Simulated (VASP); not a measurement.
# Sr3Ti2O7 in VASP: further runs

One slab, Sr3Ti2O7, is run at these levels: PBEsol; tasks: relaxation of the atoms.

All numbers are computed with VASP 6.6.1; they aren't measurements. Logs are shortened: lines on timing, memory, paths and dates and some standing lists are left out, and cuts for length are marked.

### Step 1. The slab as given

The cell holds a slab with vacuum, 12 atoms: a = 3.895 Å, b = 3.895 Å, c = 28.950 Å, α = 90.00°, β = 90.00°, γ = 90.00°.

The cell was built by a generator and needn't be a form met in nature.

### Step 2. Relaxation of the atoms, PBEsol

Contents of INCAR:

```
SYSTEM = Sr3Ti2O7
PREC = Accurate ; ENCUT = 520
EDIFF = 1E-7 ; ISMEAR = 0
SIGMA = 0.05 ; LREAL = .False.
LASPH = .True. ; NELM = 120
ALGO = Normal ; ISIF = 2
LWAVE = .False. ; LCHARG = .False.
LDIPOL = .True. ; IDIPOL = 3
DIPOL = 0.5 0.5 0.500 ; GGA = PS
IBRION = 2 ; NSW = 90
EDIFFG = -0.02 ; KPAR = 4
```

Contents of KPOINTS:

```
regular mesh
0
Gamma
  9 9 1
  0 0 0
```

Contents of POSCAR:

```
Sr3Ti2O7
1.0
    3.8947800000      0.0000000000      0.0000000000
    0.0000000000      3.8947800000      0.0000000000
    0.0000000000      0.0000000000     28.9498739800
Sr O Ti
3 7 2
Direct
    0.0000000000      0.0000000000      0.3654647000
    0.0000000000      0.0000000000      0.5000000000
    0.0000000000      0.0000000000      0.6345353000
    0.5000000000      0.5000000000      0.3654647000
    0.0000000000      0.5000000000      0.4327323500
    0.5000000000      0.0000000000      0.4327323500
    0.5000000000      0.5000000000      0.5000000000
    0.0000000000      0.5000000000      0.5672676500
    0.5000000000      0.0000000000      0.5672676500
    0.5000000000      0.5000000000      0.6345353000
    0.5000000000      0.5000000000      0.4327323500
    0.5000000000      0.5000000000      0.5672676500
```

Potentials or basis: VASP PAW PBE potentials, release 64 (Sr_sv, O, Ti_sv).

Launch:

```bash
cat potpaw_PBE.64/Sr_sv/POTCAR potpaw_PBE.64/O/POTCAR potpaw_PBE.64/Ti_sv/POTCAR > POTCAR
mpirun -np 4 vasp_std > vasp.out
```

OUTCAR:

```text
SYSTEM = Sr3Ti2O7
   PREC = Accurate
   ENCUT = 520
   EDIFF = 1E-7
   ISMEAR = 0
   LREAL = .False.
   LASPH = .True.
   NELM = 120
   ISIF = 2
   GGA = PS
   IBRION = 2
   NSW = 90
   EDIFFG = -0.02

 ion  position               nearest neighbor table
   1  0.000  0.000  0.365-   5 2.75   6 2.75   5 2.75   6 2.75   4 2.75   4 2.75   4 2.75   4 2.75
                            11 3.37  11 3.37  11 3.37  11 3.37   2 3.89
   2  0.000  0.000  0.500-   5 2.75   6 2.75   8 2.75   9 2.75   5 2.75   8 2.75   6 2.75   9 2.75
                             7 2.75   7 2.75   7 2.75   7 2.75  12 3.37  11 3.37  11 3.37  11 3.37
   3  0.000  0.000  0.635-   8 2.75   9 2.75   8 2.75   9 2.75  10 2.75  10 2.75  10 2.75  10 2.75
                            12 3.37  12 3.37  12 3.37  12 3.37   2 3.89
   4  0.500  0.500  0.365-  11 1.95   1 2.75   1 2.75   1 2.75   1 2.75
   5  0.000  0.500  0.433-  11 1.95  11 1.95   2 2.75   2 2.75   1 2.75   1 2.75
   6  0.500  0.000  0.433-  11 1.95  11 1.95   2 2.75   2 2.75   1 2.75   1 2.75
   7  0.500  0.500  0.500-  11 1.95  12 1.95   2 2.75   2 2.75   2 2.75   2 2.75
   8  0.000  0.500  0.567-  12 1.95  12 1.95   2 2.75   2 2.75   3 2.75   3 2.75
   9  0.500  0.000  0.567-  12 1.95  12 1.95   2 2.75   2 2.75   3 2.75   3 2.75
  10  0.500  0.500  0.635-  12 1.95   3 2.75   3 2.75   3 2.75   3 2.75
  11  0.500  0.500  0.433-   7 1.95   4 1.95   6 1.95   5 1.95   6 1.95   5 1.95   2 3.37   2 3.37
                             2 3.37   2 3.37   1 3.37   1 3.37   1 3.37   1 3.37
  12  0.500  0.500  0.567-   7 1.95  10 1.95   9 1.95   8 1.95   9 1.95   8 1.95   2 3.37   2 3.37
                             2 3.37   2 3.37   3 3.37   3 3.37   3 3.37   3 3.37

  LATTYP: Found a simple tetragonal cell.
 ALAT       =     3.8947800000
 C/A-ratio  =     7.4329933860

  Lattice vectors:

 A1 = (   3.8947800000,   0.0000000000,   0.0000000000)
 A2 = (   0.0000000000,   3.8947800000,   0.0000000000)
 A3 = (   0.0000000000,   0.0000000000,  28.9498739800)

Analysis of symmetry for initial positions (statically):
=====================================================================
 Subroutine PRICEL returns:
 Original cell was already a primitive cell.

 Routine SETGRP: Setting up the symmetry group for a
 simple tetragonal supercell.

 Subroutine GETGRP returns: Found 16 space group operations
 (whereof 16 operations were pure point group operations)
 out of a pool of 16 trial point group operations.

The static configuration has the point symmetry D_4h.

Analysis of symmetry for dynamics (positions and initial velocities):
=====================================================================
 Subroutine PRICEL returns:
 Original cell was already a primitive cell.

 Routine SETGRP: Setting up the symmetry group for a
[... 159 lines left out ...]

 Free energy of the ion-electron system (eV)
  ---------------------------------------------------
  ext. energy  EPLUGINS =         0.00000000
  ---------------------------------------------------
  free energy    TOTEN  =       -95.25735077 eV

  energy without entropy =      -95.25735077  energy(sigma->0) =      -95.25735077

------------------------ aborting loop because EDIFF is reached ----------------------------------------

  FORCE on cell =-STRESS in cart. coord.  units (eV):
  Direction    XX          YY          ZZ          XY          YZ          ZX
  --------------------------------------------------------------------------------------
  -------------------------------------------------------------------------------------
  Total       -5.3480664     -5.3480664     -1.7269481      0.0000000      0.0000000      0.0000000
  in kB      -19.5116874    -19.5116874     -6.3005334      0.0000000      0.0000000      0.0000000
  external PRESSURE =     -15.1079694 kB  Pullay stress =       0.0000000 kB
[... 119 lines left out ...]
  FREE ENERGIE OF THE ION-ELECTRON SYSTEM (eV)
  ---------------------------------------------------
  free  energy   TOTEN  =       -95.5644912889 eV

  energy  without entropy=      -95.5644912889  energy(sigma->0) =      -95.56449129

[... ionic steps 4 to 9 ...]

--------------------------------------- Ionic step       10  -------------------------------------------

 number of electron      96.0000033 magnetization

------------------------ aborting loop because EDIFF is reached ----------------------------------------
[... 81 lines left out ...]
  FREE ENERGIE OF THE ION-ELECTRON SYSTEM (eV)
  ---------------------------------------------------
  free  energy   TOTEN  =       -95.6163244002 eV

  energy  without entropy=      -95.6163244002  energy(sigma->0) =      -95.61632440

 dipolmoment           0.000000      0.000000      0.000000 electrons x Angstroem

--------------------------------------- Ionic step       12  -------------------------------------------

 number of electron      96.0000027 magnetization

 dipolmoment           0.000000      0.000000     -0.000000 electrons x Angstroem

 Free energy of the ion-electron system (eV)
  ---------------------------------------------------
  ext. energy  EPLUGINS =         0.00000000
  ---------------------------------------------------
  free energy    TOTEN  =       -95.61643077 eV

  energy without entropy =      -95.61643077  energy(sigma->0) =      -95.61643077

 E-fermi :  -1.0710     XC(G=0):  -4.3253

 val. band max:       -1.4027642310   @ k =   0.4444   0.0000   0.0000
 cond. band min:       0.5241670420   @ k =   0.0000   0.0000   0.0000
 fundamental gap:      1.9269312729
 Fermi energy:        -1.0710081056

 k-point     1 :       0.0000    0.0000    0.0000
  band No.  band energies     occupation
      1     -57.2945      2.00000
      2     -57.2940      2.00000
      3     -34.5432      2.00000
      4     -34.5430      2.00000
      5     -33.9123      2.00000
      6     -33.7166      2.00000
[... 889 lines left out ...]
     56       4.5486      0.00000
     57       4.6614      0.00000

------------------------ aborting loop because EDIFF is reached ----------------------------------------

 vacuum level on the upper side and lower side of the slab       (xc-potential included)        -0.068        -0.068

  FORCE on cell =-STRESS in cart. coord.  units (eV):
  Direction    XX          YY          ZZ          XY          YZ          ZX
  --------------------------------------------------------------------------------------
  -------------------------------------------------------------------------------------
  Total       -2.7987411     -2.7987411     -0.2518457      0.0000000     -0.0000000      0.0000000
  in kB      -10.2108233    -10.2108233     -0.9188247      0.0000000     -0.0000000      0.0000000
  external PRESSURE =      -7.1134904 kB  Pullay stress =       0.0000000 kB
[... 27 lines left out ...]
  FREE ENERGIE OF THE ION-ELECTRON SYSTEM (eV)
  ---------------------------------------------------
  free  energy   TOTEN  =       -95.6164307655 eV

  energy  without entropy=      -95.6164307655  energy(sigma->0) =      -95.61643077

 reached required accuracy - stopping structural energy minimisation

 vacuum level on the upper side and lower side of the slab         2.579         2.579
```

OSZICAR:

```text
N       E                     dE             d eps       ncg     rms          rms(c)
DAV:   1     0.111276660064E+04    0.11128E+04   -0.47096E+04  1910   0.150E+03
DAV:   2     0.439625075328E+02   -0.10688E+04   -0.10393E+04  2201   0.427E+02
DAV:   3    -0.106638741625E+03   -0.15060E+03   -0.14984E+03  2219   0.160E+02
[... 230 lines left out ...]
DAV:  12    -0.956164302116E+02   -0.51606E-06   -0.47874E-08  1244   0.434E-04    0.621E-05
DAV:  13    -0.956164304136E+02   -0.20199E-06   -0.13623E-08  1202   0.336E-04    0.461E-05
DAV:  14    -0.956164305575E+02   -0.14389E-06   -0.12676E-08  1157   0.242E-04    0.281E-05
DAV:  15    -0.956164306931E+02   -0.13566E-06   -0.12684E-08  1156   0.232E-04    0.227E-05
DAV:  16    -0.956164307655E+02   -0.72374E-07   -0.11532E-08  1172   0.194E-04
  12 F= -.95616431E+02 E0= -.95616431E+02  d E =-.106365E-03
```

Wall time 29 min (4 MPI ranks of Intel Xeon Platinum 8488C (Sapphire Rapids), shared host); peak memory 0.68 GiB.

What came out:

- Free energy: -95.6164 eV
- Energy gained by relaxing: 29.9 meV/atom
- Ionic steps: 12
- Largest force after relaxing: 0.019 eV/Å
- Band gap on the k mesh: 1.93 eV, indirect (least direct gap 2.13 eV)

Forces in eV/Å, atoms in the order of the input:
```
Sr   0.000  0.000  0.006
Sr   0.000  0.000  0.000
Sr   0.000  0.000 -0.006
O    0.000  0.000  0.015
O    0.000  0.000 -0.001
O    0.000  0.000 -0.001
O    0.000  0.000  0.000
O    0.000  0.000  0.001
O    0.000  0.000  0.001
O    0.000  0.000 -0.015
Ti   0.000  0.000 -0.019
Ti   0.000  0.000  0.019
```

Step by step:
```
step  energy change (eV)  largest force (eV/Å)  pressure (GPa)
   1              0.0000                1.4985           -1.51
   2             -0.2476                0.8364           -1.56
   3             -0.3071                0.4645           -1.54
   4             -0.3453                0.2881           -1.21
   5             -0.3546                0.1340           -0.92
   6             -0.3553                0.1998           -0.84
   7             -0.3557                0.1051           -0.87
   8             -0.3570                0.0492           -0.84
   9             -0.3577                0.0647           -0.79
  10             -0.3587                0.0459           -0.76
  11             -0.3590                0.0288           -0.73
  12             -0.3591                0.0185           -0.71
```

Final structure:
```
Sr O Ti
1.0
     3.89478    0.00000    0.00000
     0.00000    3.89478    0.00000
     0.00000    0.00000   28.94987
Sr O Ti
3 7 2
Direct
  0.00000 0.00000 0.37209
  0.00000 0.00000 0.50000
  0.00000 0.00000 0.62791
  0.50000 0.50000 0.36479
  0.00000 0.50000 0.43224
  0.50000 0.00000 0.43224
  0.50000 0.50000 0.50000
  0.00000 0.50000 0.56776
  0.50000 0.00000 0.56776
  0.50000 0.50000 0.63521
  0.50000 0.50000 0.43095
  0.50000 0.50000 0.56905
```

Levels at points of the mesh, in eV from the valence-band top:
```tsv
k point	band 45	band 46	band 47	band 48	band 49	band 50	band 51	band 52
(0.00, 0.00, 0.00)	-0.65	-0.34	-0.20	-0.20	1.93	2.00	2.77	2.77
```

Caveat: the PAW data sets were made with another functional, which shifts forces and pressure a little. PBEsol gaps usually lie below the measured ones, often by a third to a half.

### Step 3. Relaxation of the atoms, PBEsol

Contents of INCAR:

```
ALGO = Normal ; DIPOL = 0.5 0.5 0.500
EDIFF = 1E-6 ; EDIFFG = -0.02
ENCUT = 520 ; GGA = PS
IBRION = 2 ; IDIPOL = 3
ISIF = 2 ; ISMEAR = 0
KPAR = 4 ; LASPH = True
LCHARG = False ; LDIPOL = True
LREAL = False ; LWAVE = False
NELM = 120 ; NSW = 90
PREC = Accurate ; SIGMA = 0.05
```

Contents of KPOINTS:

```
k-points
0
Gamma
  9 9 1
```

POSCAR is that of step 2.

Potentials or basis: VASP PAW PBE potentials, release 64 (Sr_sv, O, Ti_sv).

Launch:

```bash
cat potpaw_PBE.64/Sr_sv/POTCAR potpaw_PBE.64/O/POTCAR potpaw_PBE.64/Ti_sv/POTCAR > POTCAR
mpirun -np 4 vasp_std > vasp.out
```

OUTCAR:

```text
EDIFF = 1E-6
   EDIFFG = -0.02
   ENCUT = 520
   GGA = PS
   IBRION = 2
   ISIF = 2
   ISMEAR = 0
   LASPH = True
   LREAL = False
   NELM = 120
   NSW = 90
   PREC = Accurate

 ion  position               nearest neighbor table
   1  0.000  0.000  0.365-   5 2.75   6 2.75   5 2.75   6 2.75   4 2.75   4 2.75   4 2.75   4 2.75
                            11 3.37  11 3.37  11 3.37  11 3.37   2 3.89
   2  0.000  0.000  0.500-   5 2.75   6 2.75   8 2.75   9 2.75   5 2.75   8 2.75   6 2.75   9 2.75
                             7 2.75   7 2.75   7 2.75   7 2.75  12 3.37  11 3.37  11 3.37  11 3.37
   3  0.000  0.000  0.635-   8 2.75   9 2.75   8 2.75   9 2.75  10 2.75  10 2.75  10 2.75  10 2.75
                            12 3.37  12 3.37  12 3.37  12 3.37   2 3.89
   4  0.500  0.500  0.365-  11 1.95   1 2.75   1 2.75   1 2.75   1 2.75
   5  0.000  0.500  0.433-  11 1.95  11 1.95   2 2.75   2 2.75   1 2.75   1 2.75
   6  0.500  0.000  0.433-  11 1.95  11 1.95   2 2.75   2 2.75   1 2.75   1 2.75
[... 457 lines left out ...]
 fundamental gap:      1.9257000546
 Fermi energy:        -1.0826007211

 k-point     1 :       0.0000    0.0000    0.0000
  band No.  band energies     occupation
      1     -57.2903      2.00000
      2     -57.2897      2.00000
      3     -34.5420      2.00000
      4     -34.5417      2.00000
      5     -33.9056      2.00000
      6     -33.7123      2.00000
[... 889 lines left out ...]
     56       4.5507      0.00000
     57       4.6635      0.00000

------------------------ aborting loop because EDIFF is reached ----------------------------------------

 vacuum level on the upper side and lower side of the slab       (xc-potential included)        -0.166        -0.166

  FORCE on cell =-STRESS in cart. coord.  units (eV):
  Direction    XX          YY          ZZ          XY          YZ          ZX
  --------------------------------------------------------------------------------------
  -------------------------------------------------------------------------------------
  Total       -2.7946799     -2.7946799     -0.2575948      0.0000000      0.0000000      0.0000000
  in kB      -10.1960066    -10.1960066     -0.9397993      0.0000000      0.0000000      0.0000000
  external PRESSURE =      -7.1106042 kB  Pullay stress =       0.0000000 kB
[... 27 lines left out ...]
  FREE ENERGIE OF THE ION-ELECTRON SYSTEM (eV)
  ---------------------------------------------------
  free  energy   TOTEN  =       -95.6164388941 eV

  energy  without entropy=      -95.6164388941  energy(sigma->0) =      -95.61643889

 reached required accuracy - stopping structural energy minimisation

 vacuum level on the upper side and lower side of the slab         2.501         2.501
```

CONTCAR:

```text
Sr3Ti2O7
   1.00000000000000
     3.8947799999999999    0.0000000000000000    0.0000000000000000
     0.0000000000000000    3.8947799999999999    0.0000000000000000
     0.0000000000000000    0.0000000000000000   28.9498739799999996
  Sr              O               Ti
     3     7     2
Direct
     0.0000000000000000    0.0000000000000000    0.3720900125494925
     0.0000000000000000    0.0000000000000000    0.5000000000000000
     0.0000000000000000    0.0000000000000000    0.6279099874505072
     0.5000000000000000    0.5000000000000000    0.3647809508724197
     1.0000000000000000    0.5000000000000000    0.4322217296043091
     0.5000000000000000    0.0000000000000000    0.4322217296043091
     0.5000000000000000    0.5000000000000000    0.5000000000000000
     0.0000000000000000    0.5000000000000000    0.5677782703956911
     0.5000000000000000    0.0000000000000000    0.5677782703956911
     0.5000000000000000    0.5000000000000000    0.6352190491275802
     0.5000000000000000    0.5000000000000000    0.4309102718224581
     0.5000000000000000    0.5000000000000000    0.5690897281775418

  0.00000000E+00  0.00000000E+00  0.00000000E+00
  0.00000000E+00  0.00000000E+00  0.00000000E+00
  0.00000000E+00  0.00000000E+00  0.00000000E+00
  0.00000000E+00  0.00000000E+00  0.00000000E+00
  0.00000000E+00  0.00000000E+00  0.00000000E+00
  0.00000000E+00  0.00000000E+00  0.00000000E+00
  0.00000000E+00  0.00000000E+00  0.00000000E+00
  0.00000000E+00  0.00000000E+00  0.00000000E+00
  0.00000000E+00  0.00000000E+00  0.00000000E+00
  0.00000000E+00  0.00000000E+00  0.00000000E+00
  0.00000000E+00  0.00000000E+00  0.00000000E+00
  0.00000000E+00  0.00000000E+00  0.00000000E+00
```

It took 17 min on 4 MPI ranks of Intel Xeon Platinum 8488C (Sapphire Rapids), shared host; peak memory 0.71 GiB.

Results:

```yaml
Free_energy: -95.6164 eV
Energy_gained_by_relaxing: 29.9 meV/atom
Ionic_steps: 12
Largest_force_after_relaxing: 0.010 eV/Å
Band_gap_on_the_k_mesh: 1.93 eV, indirect (least direct gap 2.13 eV)
```

Forces in eV/Å, atoms in the order of the input:
```
Sr   0.000  0.000  0.006
Sr   0.000  0.000  0.000
Sr   0.000  0.000 -0.006
O    0.000  0.000  0.005
O    0.000  0.000 -0.006
O    0.000  0.000 -0.006
O    0.000  0.000  0.000
O    0.000  0.000  0.006
O    0.000  0.000  0.006
O    0.000  0.000 -0.005
Ti   0.000  0.000  0.010
Ti   0.000  0.000 -0.010
```

Step by step:
| step | energy change (eV) | largest force (eV/Å) | pressure (GPa) |
| --- | --- | --- | --- |
| 1 | 0.0000 | 1.4984 | -1.51 |
| 2 | -0.2476 | 0.8363 | -1.56 |
| 3 | -0.3071 | 0.4644 | -1.54 |
| 4 | -0.3453 | 0.2880 | -1.21 |
| 5 | -0.3546 | 0.1340 | -0.92 |
| 6 | -0.3553 | 0.1986 | -0.84 |
| 7 | -0.3557 | 0.1053 | -0.88 |
| 8 | -0.3570 | 0.0496 | -0.84 |
| 9 | -0.3577 | 0.0620 | -0.79 |
| 10 | -0.3587 | 0.0354 | -0.77 |
| 11 | -0.3589 | 0.0266 | -0.75 |
| 12 | -0.3591 | 0.0103 | -0.71 |

Final structure:
```yaml
crystal:
  lattice:
    - [3.89478, 0.00000, 0.00000]
    - [0.00000, 3.89478, 0.00000]
    - [0.00000, 0.00000, 28.94987]
  atoms:
    - { symbol: Sr, position: [0.00000, 0.00000, 0.37209] }
    - { symbol: Sr, position: [0.00000, 0.00000, 0.50000] }
    - { symbol: Sr, position: [0.00000, 0.00000, 0.62791] }
    - { symbol: O, position: [0.50000, 0.50000, 0.36478] }
    - { symbol: O, position: [0.00000, 0.50000, 0.43222] }
    - { symbol: O, position: [0.50000, 0.00000, 0.43222] }
    - { symbol: O, position: [0.50000, 0.50000, 0.50000] }
    - { symbol: O, position: [0.00000, 0.50000, 0.56778] }
    - { symbol: O, position: [0.50000, 0.00000, 0.56778] }
    - { symbol: O, position: [0.50000, 0.50000, 0.63522] }
    - { symbol: Ti, position: [0.50000, 0.50000, 0.43091] }
    - { symbol: Ti, position: [0.50000, 0.50000, 0.56909] }
```

Caveat: the PAW data sets were made with another functional, which shifts forces and pressure a little. Expect the measured gap to be larger: semilocal functionals such as PBEsol lack the derivative discontinuity.
